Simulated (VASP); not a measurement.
# Mg2ZnO3 (I4/mmm) in VASP: further runs

The runs below take Mg2ZnO3 through relaxation of cell and atoms, with PBE.

Program: VASP 6.6.1. These are calculated values, not measurements. Logs are shortened: lines on timing, memory, paths and dates and some standing lists are left out, and cuts for length are marked.

## 1. The structure

The structure is tetragonal, space group I4/mmm (No. 139). Conventional cell: a = 3.125 Å, b = 3.125 Å, c = 13.269 Å, α = 90.00°, β = 90.00°, γ = 90.00°. Around Mg (site symmetry 4mm) lie 6 O at 2.21 Å. Zn (site symmetry 4/mmm) is surrounded by 6 O at 2.21 Å. Around O (site symmetry 4mm) lie 5 Mg at 2.21 Å and 1 Zn at 2.21 Å. Around O (site symmetry 4/mmm) lie 4 Zn at 2.21 Å and 2 Mg at 2.21 Å.

The cell was built by a generator and needn't be a form met in nature.

## 2. Relaxation of cell and atoms, PBE

The input, INCAR:

```
SYSTEM = Mg2ZnO3
ALGO     = Fast           ! electronic algorithm
EDIFF    = 1E-4           ! SCF threshold, eV
EDIFFG   = -0.08          ! ionic threshold
ENCUT    = 520            ! plane-wave cutoff, eV
GGA      = PE             ! functional
IBRION   = 2              ! ionic algorithm
ISIF     = 3              ! what is computed and relaxed
ISMEAR   = 0              ! smearing method
LASPH    = .True.         ! aspherical terms in the spheres
LCHARG   = .False.        ! write CHGCAR
LREAL    = .False.        ! projectors in reciprocal space
LWAVE    = .False.        ! write WAVECAR
NELM     = 60             ! most SCF steps
NSW      = 24             ! ionic steps
PREC     = Normal         ! precision mode
SIGMA    = 0.15           ! smearing width, eV
```

The input, KPOINTS:

```
k-points
0
Gamma
  6 6 6
  0 0 0
```

The input, POSCAR:

```
Mg2ZnO3
1.0
   -1.5626086300      1.5626086300      6.6345974400
    1.5626086300     -1.5626086300      6.6345974400
    1.5626086300      1.5626086300     -6.6345974400
Mg Zn O
2 1 3
Direct
    0.3333000000      0.3333000000      0.0000000000
    0.6667000000      0.6667000000      0.0000000000
    0.0000000000      0.0000000000      0.0000000000
    0.8333000000      0.8333000000      0.0000000000
    0.1667000000      0.1667000000      0.0000000000
    0.5000000000      0.5000000000      0.0000000000
```

Potentials or basis: VASP PAW PBE potentials, release 64 (Mg, Zn, O).

Launch:

```sh
$ cat potpaw_PBE.64/Mg/POTCAR potpaw_PBE.64/Zn/POTCAR potpaw_PBE.64/O/POTCAR > POTCAR
$ mpirun -np 1 vasp_std > vasp.out
```

OUTCAR:

```text
SYSTEM = Mg2ZnO3
   EDIFF = 1E-4
   EDIFFG = -0.08
   ENCUT = 520
   GGA = PE
   IBRION = 2
   ISIF = 3
   ISMEAR = 0
   LASPH = .True.
   LREAL = .False.
   NELM = 60
   NSW = 24
   PREC = Normal

 ion  position               nearest neighbor table
   1  0.333  0.333  0.000-   4 2.21   4 2.21   4 2.21   4 2.21   5 2.21   6 2.21   2 3.13   2 3.13
                             2 3.13   2 3.13   3 3.13   3 3.13   3 3.13   3 3.13
   2  0.667  0.667  0.000-   5 2.21   5 2.21   5 2.21   5 2.21   4 2.21   6 2.21   1 3.13   1 3.13
                             1 3.13   1 3.13   3 3.13   3 3.13   3 3.13   3 3.13
   3  0.000  0.000  0.000-   6 2.21   6 2.21   6 2.21   6 2.21   5 2.21   4 2.21   1 3.13   2 3.13
                             1 3.13   2 3.13   1 3.13   2 3.13   1 3.13   2 3.13
   4  0.833  0.833  0.000-   1 2.21   1 2.21   1 2.21   1 2.21   2 2.21   3 2.21
   5  0.167  0.167  0.000-   2 2.21   2 2.21   2 2.21   2 2.21   1 2.21   3 2.21
   6  0.500  0.500  0.000-   3 2.21   3 2.21   3 2.21   3 2.21   2 2.21   1 2.21

  LATTYP: Found a body centered tetragonal cell.
 ALAT       =     3.1252172600
 C/A-ratio  =     4.2458471767

  Lattice vectors:

 A1 = (  -1.5626086300,   1.5626086300,   6.6345974400)
 A2 = (   1.5626086300,  -1.5626086300,   6.6345974400)
 A3 = (   1.5626086300,   1.5626086300,  -6.6345974400)

Analysis of symmetry for initial positions (statically):
=====================================================================
 Subroutine PRICEL returns:
 Original cell was already a primitive cell.

 Routine SETGRP: Setting up the symmetry group for a
 body centered tetragonal supercell.

 Subroutine GETGRP returns: Found 16 space group operations
 (whereof 16 operations were pure point group operations)
 out of a pool of 16 trial point group operations.

The static configuration has the point symmetry D_4h.

Analysis of symmetry for dynamics (positions and initial velocities):
=====================================================================
 Subroutine PRICEL returns:
 Original cell was already a primitive cell.

 Routine SETGRP: Setting up the symmetry group for a
 body centered tetragonal supercell.

 Subroutine GETGRP returns: Found 16 space group operations
 (whereof 16 operations were pure point group operations)
 out of a pool of 16 trial point group operations.

The dynamic configuration has the point symmetry D_4h.

 Subroutine INISYM returns: Found 16 space group operations
 (whereof 16 operations are pure point group operations),
 and found     1 'primitive' translations

[... 113 lines left out ...]
   NELECT =      34.0000    total number of electrons
   NUPDOWN=      -1.0000    fix difference up-down
   EMIN   =  10.00;   EMAX   =-10.00  energy-range for DOS
   EFERMI =   0.00;   METHOD = LEGACY
   ISMEAR =     0;   SIGMA  =   0.15  broadening in eV -4-tet -1-fermi 0-gaus
   EFERMI_NEDOS =   21; number of points for ismear=-14 and -15
   IALGO  =     68    algorithm
   IMIX   =      4    mixing-type and parameters
     AMIX     =   0.40;   BMIX     =  1.00
     AMIX_MAG =   1.60;   BMIX_MAG =  1.00
  volume/ion in A,a.u.               =      10.80        72.88
  Fermi-wavevector in a.u.,A,eV,Ry     =   1.320412  2.495217 23.721593  1.743488
  Thomas-Fermi vector in A             =   2.450240
   LORBIT       =      0    0 simple, 1 ext, 2 COOP (PROOUT), +10 PAW based schemes
   GGA     = PE    functional components
   LHFCALC =     F    Hartree Fock is set to
   AEXX    =    0.0000 exact exchange contribution
   IVDW    =     0    specifies the selected vdW correction
   LEPSILON=     F    determine dielectric tensor
   LRPA    =     F    only Hartree local field effects (RPA)
 conjugate gradient relaxation of ions
 non-spin polarized calculation
 RMM-DIIS sequential band-by-band and
 Gauss-broadening in eV      SIGMA  =   0.15
  energy-cutoff  :      520.00
  volume of cell :       64.80
 maximum number of plane-waves:      1768
   NGX = 25   NGY = 25   NGZ = 25

--------------------------------------- Ionic step        1  -------------------------------------------

 number of electron      34.0000002 magnetization

 Free energy of the ion-electron system (eV)
  ---------------------------------------------------
  ext. energy  EPLUGINS =         0.00000000
  ---------------------------------------------------
  free energy    TOTEN  =       -32.21914233 eV

  energy without entropy =      -32.21914233  energy(sigma->0) =      -32.21914233

------------------------ aborting loop because EDIFF is reached ----------------------------------------

  FORCE on cell =-STRESS in cart. coord.  units (eV):
  Direction    XX          YY          ZZ          XY          YZ          ZX
  --------------------------------------------------------------------------------------
  -------------------------------------------------------------------------------------
  Total       -4.8621587     -4.8621587     -4.9661849      0.0000000      0.0000000     -0.0000000
  in kB     -120.2166728   -120.2166728   -122.7887183      0.0000000      0.0000000     -0.0000000
  external PRESSURE =    -121.0740213 kB  Pullay stress =       0.0000000 kB
[... 147 lines left out ...]
--------------------------------------- Ionic step        5  -------------------------------------------

 number of electron      33.9999970 magnetization

 Free energy of the ion-electron system (eV)
  ---------------------------------------------------
  ext. energy  EPLUGINS =         0.00000000
  ---------------------------------------------------
  free energy    TOTEN  =       -32.48146018 eV

  energy without entropy =      -32.48146018  energy(sigma->0) =      -32.48146018

 E-fermi :   3.8762     XC(G=0): -11.3013

 val. band max:        3.2243495008   @ k =   0.5000   0.0000  -0.0000
 cond. band min:       5.4205718535   @ k =   0.0000   0.0000   0.0000
 fundamental gap:      2.1962223527
 Fermi energy:         3.8761876882

 k-point     1 :       0.0000    0.0000    0.0000
  band No.  band energies     occupation
      1     -14.8046      2.00000
      2     -13.8172      2.00000
      3     -13.5065      2.00000
      4      -2.2755      2.00000
      5      -1.8122      2.00000
      6      -1.4036      2.00000
[... 565 lines left out ...]
     20      11.4960      0.00000
     21      12.8541      0.00000

 [... further k-points ...]

------------------------ aborting loop because EDIFF is reached ----------------------------------------

  FORCE on cell =-STRESS in cart. coord.  units (eV):
  Direction    XX          YY          ZZ          XY          YZ          ZX
  --------------------------------------------------------------------------------------
  -------------------------------------------------------------------------------------
  Total       -0.3345563     -0.3345563     -0.4344856      0.0000000      0.0000000     -0.0000000
  in kB       -9.0607483     -9.0607483    -11.7671218      0.0000000      0.0000000     -0.0000000
  external PRESSURE =      -9.9628728 kB  Pullay stress =       0.0000000 kB
[... 21 lines left out ...]
  FREE ENERGIE OF THE ION-ELECTRON SYSTEM (eV)
  ---------------------------------------------------
  free  energy   TOTEN  =       -32.4814601758 eV

  energy  without entropy=      -32.4814601758  energy(sigma->0) =      -32.48146018

 reached required accuracy - stopping structural energy minimisation
```

Wall time 2.5 min (1 thread of AMD EPYC 9R14 (Zen 4), shared host); peak memory 0.24 GiB.

What came out:

```
Free energy                            : -32.4815 eV
Relaxed volume                         : 9.86 Å³/atom
Relaxed cell                           : a = 6.776 Å, b = 6.776 Å, c = 6.776 Å, α = 154.13°, β = 154.13°, γ = 36.91°
Space group after relaxing (to 0.05 Å) : I4/mmm (No. 139)
Energy gained by relaxing              : 43.7 meV/atom
Ionic steps                            : 5
Pressure after relaxing                : -1.0 GPa
Largest force after relaxing           : 0.016 eV/Å
Band gap on the k mesh                 : 2.20 eV, indirect (least direct gap 3.06 eV)
```

Forces on the atoms (eV/Å):
```
Mg   0.000  0.000 -0.011
Mg   0.000  0.000  0.011
Zn   0.000  0.000  0.000
O    0.000  0.000 -0.016
O    0.000  0.000  0.016
O    0.000  0.000  0.000
```

The path:
```
step  energy change (eV)  largest force (eV/Å)  pressure (GPa)  volume (Å³)
   1              0.0000                0.3243          -12.11        64.80
   2             -0.2466                0.1636            4.01        57.44
   3             -0.2610                0.1965           -0.32        58.72
   4             -0.2608                0.1961            1.17        58.57
   5             -0.2623                0.0164           -1.00        59.16
```

Final structure:
```
CELL_PARAMETERS angstrom
-1.51686 1.51686 6.42781
1.51686 -1.51686 6.42781
1.51686 1.51686 -6.42781
ATOMIC_POSITIONS crystal
Mg 0.33441 0.33441 0.00000
Mg 0.66559 0.66559 0.00000
Zn 0.00000 0.00000 0.00000
O 0.83160 0.83160 0.00000
O 0.16840 0.16840 0.00000
O 0.50000 0.50000 0.00000
```

Caveat: the k mesh is coarse (spacing up to 0.47 Å⁻¹), so the values aren't converged; the relaxation stopped at a loose force limit of 0.08 eV/Å, so its end isn't a converged minimum.

## 3. Relaxation of cell and atoms, PBE

INCAR: that of step 2 with these lines changed.

```diff
@@ -11,3 +11,3 @@
 LCHARG   = .False.        ! write CHGCAR
-LREAL    = .False.        ! projectors in reciprocal space
+LREAL    = Auto         
 LWAVE    = .False.        ! write WAVECAR
```

The input, KPOINTS:

```
k-points
0
Gamma
  3 3 3
  0 0 0
```

The input, POSCAR:

```
Mg2ZnO3
1.0
    4.9000000000     -2.8300000000      0.0000000000
    4.9000000000      2.8300000000      0.0000000000
    0.0000000000      0.0000000000      5.2000000000
Mg Zn O
4 2 6
Direct
    0.8350000000      0.5050000000      0.5000000000
    0.5050000000      0.8350000000      0.0000000000
    0.1650000000      0.4950000000      0.0000000000
    0.4950000000      0.1650000000      0.5000000000
    0.1680000000      0.8320000000      0.4950000000
    0.8320000000      0.1680000000      0.9950000000
    0.4850000000      0.8350000000      0.3900000000
    0.1650000000      0.5150000000      0.3900000000
    0.8550000000      0.1450000000      0.3700000000
    0.8350000000      0.4850000000      0.8900000000
    0.5150000000      0.1650000000      0.8900000000
    0.1450000000      0.8550000000      0.8700000000
```

Potentials or basis: VASP PAW PBE potentials, release 64 (Mg, Zn, O).

Launch:

```sh
$ cat potpaw_PBE.64/Mg/POTCAR potpaw_PBE.64/Zn/POTCAR potpaw_PBE.64/O/POTCAR > POTCAR
$ mpirun -np 1 vasp_std > vasp.out
```

Run time: 94 s. Hardware: 1 thread of AMD EPYC 9R14 (Zen 4), shared host; peak memory 0.17 GiB.

Results (log left out):

```yaml
Free_energy: -65.0071 eV
Relaxed_volume: 12.21 Å³/atom
Relaxed_cell: a = 5.694 Å, b = 5.694 Å, c = 5.216 Å, α = 90.00°, β = 90.00°, γ = 60.08°
Space_group_after_relaxing_to_0.05_Å: Cmc2_1 (No. 36)
Energy_gained_by_relaxing: 74.4 meV/atom
Ionic_steps: 8
Pressure_after_relaxing: -0.1 GPa
Largest_force_after_relaxing: 0.064 eV/Å
Band_gap_on_the_k_mesh: 2.50 eV, direct
```

Forces on the atoms (eV/Å):
```
Mg   0.042  0.004  0.004
Mg   0.042 -0.004  0.004
Mg  -0.042 -0.004  0.004
Mg  -0.042  0.004  0.004
Zn   0.000 -0.041 -0.028
Zn   0.000  0.041 -0.028
O   -0.011 -0.002 -0.022
O    0.011 -0.002 -0.022
O    0.000  0.001  0.064
O   -0.011  0.002 -0.022
O    0.011  0.002 -0.022
O    0.000 -0.001  0.064
```

Stress tensor (GPa, compression positive):
```
 0.11  0.00  0.00
 0.00 -0.17  0.00
 0.00  0.00 -0.32
```

The path:
```
step  energy change (eV)  largest force (eV/Å)  pressure (GPa)  volume (Å³)
   1              0.0000                2.4061            4.97       144.22
   2             -0.7870                0.5778           -4.29       152.14
   3             -0.7895                0.6636           -3.26       151.56
   4             -0.8886                0.1442           -0.22       146.78
   5             -0.8885                0.1271            0.94       146.39
   6             -0.8887                0.1450           -0.23       146.64
   7             -0.8886                0.1327            0.15       146.51
   8             -0.8934                0.0635           -0.13       146.58
```

Final structure:
```
Mg Zn O
1.0
     4.92929   -2.85061    0.00000
     4.92929    2.85061    0.00000
     0.00000    0.00000    5.21568
Mg Zn O
4 2 6
Direct
  0.83378 0.49849 0.49956
  0.49849 0.83378 0.99956
  0.16622 0.50151 0.99956
  0.50151 0.16622 0.49956
  0.16720 0.83280 0.49711
  0.83280 0.16720 0.99711
  0.50457 0.83250 0.38255
  0.16750 0.49543 0.38255
  0.83151 0.16849 0.38368
  0.83250 0.50457 0.88255
  0.49543 0.16750 0.88255
  0.16849 0.83151 0.88368
```

Levels at points of the mesh, in eV from the valence-band top:
```
           k point  band 31  band 32  band 33  band 34  band 35  band 36  band 37  band 38
(0.00, 0.00, 0.00)    -0.49    -0.09    -0.06     0.00     2.50     6.79     8.07     8.08
```

Caveat: the k mesh is coarse (spacing up to 0.43 Å⁻¹), so the values aren't converged; the relaxation stopped at a loose force limit of 0.08 eV/Å, so its end isn't a converged minimum.

## 4. Relaxation of cell and atoms, PBE

INCAR is that of step 3.

KPOINTS is that of step 3.

The input, POSCAR:

```
Mg2ZnO3
1.0
    2.7067583000     -4.6913680300      0.0000000000
    2.7067583000      4.6913680300      0.0000000000
   -1.8070689700      0.0000000000      5.1030053600
Mg Zn O
4 2 6
Direct
    0.0000000000      0.0000000000      0.5000000000
    0.3394000000      0.6606000000      0.5000000000
    0.6606000000      0.3394000000      0.5000000000
    0.5000000000      0.5000000000      0.0000000000
    0.1671000000      0.8329000000      0.0000000000
    0.8329000000      0.1671000000      0.0000000000
    0.9327000000      0.5753000000      0.2233000000
    0.4247000000      0.0673000000      0.7767000000
    0.5753000000      0.9327000000      0.2233000000
    0.0673000000      0.4247000000      0.7767000000
    0.2189000000      0.2189000000      0.2273000000
    0.7811000000      0.7811000000      0.7727000000
```

Launch:

```sh
$ cat potpaw_PBE.64/Mg/POTCAR potpaw_PBE.64/Zn/POTCAR potpaw_PBE.64/O/POTCAR > POTCAR
$ mpirun -np 1 vasp_std > vasp.out
```

Run time: 3 min. Hardware: 1 thread of AMD EPYC 9R14 (Zen 4), shared host; peak memory 0.16 GiB.

The run converged. Its results:

| Quantity | Value |
| --- | --- |
| Free energy | -64.9772 eV |
| Relaxed volume | 9.73 Å³/atom |
| Relaxed cell | a = 5.233 Å, b = 5.233 Å, c = 5.223 Å, α = 99.62°, β = 99.62°, γ = 120.00° |
| Space group after relaxing (to 0.05 Å) | C2/m (No. 12) |
| Energy gained by relaxing | 195.3 meV/atom |
| Ionic steps | 14 |
| Pressure after relaxing | 0.7 GPa |
| Largest force after relaxing | 0.042 eV/Å |
| Band gap on the k mesh | 2.95 eV, indirect (least direct gap 3.23 eV) |

Forces on the atoms (eV/Å):
```
Mg   0.000  0.000  0.000
Mg   0.000  0.007  0.000
Mg   0.000 -0.007  0.000
Mg   0.000  0.000  0.000
Zn   0.000 -0.014  0.000
Zn   0.000  0.014  0.000
O   -0.014 -0.003  0.014
O    0.014 -0.003 -0.014
O   -0.014  0.003  0.014
O    0.014  0.003 -0.014
O    0.017  0.000 -0.038
O   -0.017  0.000  0.038
```

The path:
| step | energy change (eV) | largest force (eV/Å) | pressure (GPa) | volume (Å³) |
| --- | --- | --- | --- | --- |
| 1 | 0.0000 | 2.8189 | -7.70 | 129.60 |
| 2 | -1.9476 | 1.3100 | -2.36 | 120.11 |
| 3 | -2.2375 | 0.5655 | 4.83 | 114.18 |
| 4 | -2.2544 | 0.5002 | 3.20 | 115.35 |
| 5 | -2.2541 | 0.4933 | 4.08 | 115.07 |
| 6 | -2.3217 | 0.3755 | -1.97 | 118.76 |
| 7 | -2.3262 | 0.3650 | -0.43 | 117.92 |
| 8 | -2.3262 | 0.3646 | -1.34 | 118.09 |
| 9 | -2.3262 | 0.3618 | -0.97 | 118.00 |
| 10 | -2.3431 | 0.1574 | 0.28 | 117.41 |
| 11 | -2.3440 | 0.1226 | 0.44 | 117.29 |
| 12 | -2.3432 | 0.0919 | 0.44 | 117.06 |
| 13 | -2.3442 | 0.0845 | -0.39 | 117.24 |
| 14 | -2.3440 | 0.0418 | 0.71 | 116.77 |

Final structure:
```
Mg Zn O
1.0
     2.61675   -4.53227    0.00061
     2.61675    4.53227    0.00061
    -1.74585    0.00000    4.92234
Mg Zn O
4 2 6
Direct
  0.00000 0.00000 0.50000
  0.33181 0.66819 0.50000
  0.66819 0.33181 0.50000
  0.50000 0.50000 0.00000
  0.16611 0.83389 0.00000
  0.83389 0.16611 0.00000
  0.91419 0.58585 0.25630
  0.41415 0.08581 0.74370
  0.58585 0.91419 0.25630
  0.08581 0.41415 0.74370
  0.25698 0.25698 0.25604
  0.74302 0.74302 0.74396
```

Levels at points of the mesh, in eV from the valence-band top:
```
           k point  band 31  band 32  band 33  band 34  band 35  band 36  band 37  band 38
(0.00, 0.00, 0.00)    -0.46    -0.44    -0.31    -0.29     2.95     6.82     7.62     9.05
```

Caveat: the k mesh is coarse (spacing up to 0.47 Å⁻¹), so the values aren't converged; an odd mesh through Γ misses points on the zone boundary, where band edges often lie; the relaxation stopped at a loose force limit of 0.08 eV/Å, so its end isn't a converged minimum.
